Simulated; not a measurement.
A trial cell of CaTiOs2Br2, before relaxation:

```
Ca Ti Os Br
1.0
     3.95436    0.00000    0.00000
     0.00000    3.95436    0.00000
     0.00000    0.00000    7.88927
Ca Ti Os Br
1 1 2 2
Direct
  0.00000 0.00000 0.84834
  0.50000 0.50000 0.14452
  0.50000 0.00000 0.00530
  0.00000 0.50000 0.00530
  0.50000 0.50000 0.64915
  0.00000 0.00000 0.34740
```

All numbers below come from DFT PBE, scalar-relativistic, plane waves, PAW. Cutoff 420 eV, Gaussian smearing, Γ-centred meshes. Cell and atoms relax first on a coarse mesh, the cell is then made exact in the group found at 0.06 to 0.08 Å, and last on a converged mesh; the steps can't lower the symmetry of their start. Collinear spin, starting moments Ti 1.0; Os 1.0 (×2) μB; the moments died out early, so the last step has no spin.

A guess keeps its type if space group and coordination stay and the shape of the cell changes little (axis ratios within about 15 %, angles within 6°); the volume may change.

**Question.** Does this structure survive the relaxation?

**Answer.** It doesn't keep its type. The symmetry stays P4mm (No. 99). The volume per atom grows by 22.4 %, from 20.6 to 25.2 Å³. The shortest distance goes from 2.26 Å (Ti–Os) to 2.56 Å (Os–Os). The ratio c/a of the conventional cell changes by a factor of 1.59. Counting neighbours within 15 % of an atom's shortest distance, the start has Br 12, Ca 4, Os 4, Ti 4 and the end Br 4, Ca 8, Os 6, Ti 8. In detail, at the end Ca has 4 Br at 2.96 Å, 4 Os at 3.17 Å and 4 Ca at 3.63 Å; around Ti lie 4 Os at 2.60 Å and 4 Br at 2.99 Å; Os is surrounded by 4 Os at 2.56 Å, 2 Ti at 2.60 Å, 2 Ca at 3.17 Å, 4 Os at 3.63 Å and 2 Br at 3.85 Å; around Br on its first site lie 4 Ca at 2.96 Å and 4 Br at 3.63 Å; 1 more site not described.

```xyz
6
Lattice="3.6272 0.0000 0.0000 0.0000 3.6272 0.0000 0.0000 0.0000 11.4744" Properties=species:S:1:pos:R:3 pbc="T T T"
Ca    0.0000    0.0000    9.1112
Ti    1.8136    1.8136    2.1015
Os    1.8136    0.0000    0.2363
Os    0.0000    1.8136    0.2363
Br    1.8136    1.8136    7.6315
Br    0.0000    0.0000    3.6320
```

The last run used an 8×8×4 mesh (in the run's order of axes) for its 6-atom cell and Gaussian smearing of 0.10 eV. No dispersion correction is applied, so the spacing and binding between layers, chains or molecules are poorly described. These runs have no spin–orbit coupling, which can matter for Os. Symmetry constrained the relaxation, so the result can be a saddle point.

Run times: 3 of the runs behind this (PBE cell relaxation; inputs of 6 atoms) took 5 to 9.9 min of wall time each, on one thread of Intel Xeon at 2.5 GHz (Skylake/Cascade Lake). Launch command: `dft run input.yaml --threads 1 --pin off --max-ram 2560MiB --backend cpu --events-out ev --progress --plain --runs-dir out`. The hosts were shared, so the times are rough. The program was a development build.
